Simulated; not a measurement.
Level of theory: DFT PBE, scalar-relativistic, plane waves, PAW. Settings: cutoff 420 eV, Γ-centred meshes spaced at most about 0.3 Å⁻¹, and about 0.25 Å⁻¹ or finer for metals (2π included), Gaussian smearing. Spin is collinear in cells that carry moments; the others ran without spin or lost their moments.

These are static total energies at zero pressure.

Two relaxed structures of ZrCrAu2O3:

A. (parallel moments up to 2.8 μB)

```
Zr Cr Au O
1.0
     2.75546   -2.76010    0.00000
     2.75546    2.76010    0.00000
    -1.64292    0.00000    8.14409
Zr Cr Au O
1 1 2 3
Direct
  0.58617 0.58617 0.64443
  0.03010 0.03010 0.45003
  0.31440 0.31440 0.18390
  0.80204 0.80204 0.14271
  0.05487 0.55762 0.54134
  0.55762 0.05487 0.54134
  0.65479 0.65479 0.86711
```

B. (no moments)

```
Zr Cr Au O
1.0
     3.82844    0.00000    0.00000
     0.00000    3.82844    0.00000
     0.00000    0.00000    7.93240
Zr Cr Au O
1 1 2 3
Cartesian
  1.9142 1.9142 5.1558
  0.0000 0.0000 3.3416
  0.0000 1.9142 1.3618
  1.9142 0.0000 1.3618
  0.0000 1.9142 4.2732
  1.9142 0.0000 4.2732
  1.9142 1.9142 6.9721
```

Problem. Which form is favoured at zero pressure, and by what margin per atom?

Solution. A is lower, by 231 meV/atom. A has space group Cm (No. 8), 17.7 Å³/atom and no gap on its mesh; B has space group P4mm (No. 99), 16.6 Å³/atom and no gap. Counting O atoms around Au, Cr and Zr (those within 1.25 times the shortest such distance or 1.15 times the sum of covalent radii; a plus sign parts nearer from farther groups; the shortest distance is added where it is long for a bond; a slash parts the counts of unlike sites), A has Zr 1+4, Cr 4, Au 1/8 from 3.3 Å and B has Zr 1+4, Cr 4, Au 3 from 2.9 Å. Their magnetic states differ too, which can make part of the margin. The lower one is the more open, so pressure narrows the difference. Origin: A, invented, then shaken at random and relaxed again; B, invented.

Weakly bound directions are ill-defined at this level, which has no dispersion term (P4mm), and this can change margins and order among such cells. These runs have no spin–orbit coupling, which can matter for Au. No Hubbard U is applied to the 3d shell of Cr. The magnetic state reached may not be the lowest. Cells relaxed within their symmetry can be saddle points. Some candidate types were left out of the draw beforehand, so a known form may be missing.
